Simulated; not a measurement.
## Two states of V2Cl2O

```
V O Cl
1.0
     3.56898    0.00333   -0.01188
     0.00298    3.20017   -0.00301
    -0.02651   -0.00750    8.01117
V O Cl
2 1 2
Direct
  0.24634 0.26106 0.10041
  0.74001 0.75211 0.90290
  0.74316 0.24682 0.03851
  0.23406 0.74846 0.33273
  0.73807 0.24490 0.66574
```

Method: PBE; PAW, plane waves to 420 eV, 5×6×3 (shifted by 0, 0, 0.5 steps) mesh, fermi-dirac occupations (width 0.1 eV), atoms fixed.

State A: V1 down, V2 up (collinear spin). State B: no moments (no spin polarisation).

Task: Which state is lower, and how do they differ?

Result: State A is lower by 35.8 meV an atom at zero smearing; in free energy at this smearing B lies +34.9 meV an atom from A.

```tsv
state	free energy (meV/atom)	largest moment in a small sphere (μB)	net moment (μB/cell)	gap on mesh (eV)	pressure (GPa)	largest force (eV/Å)
A	0.0	1.14	0.36	metal	-0.1	1.65
B	34.9	0.00	0.00	metal	-2.8	1.20
```

Origin: a cell with a point defect, so it need not be a known compound. Caveats: semilocal functionals often miss the gap of such magnets; the k mesh is coarse if the cell is a metal; atoms or cell far from equilibrium; correlation that this level lacks may open a gap in such a compound.

Of two timed runs behind this (inputs of 5 atoms), the shorter needed 46 s of wall time and the longer 58 s, on one thread (processor not recorded). The program was a development build.
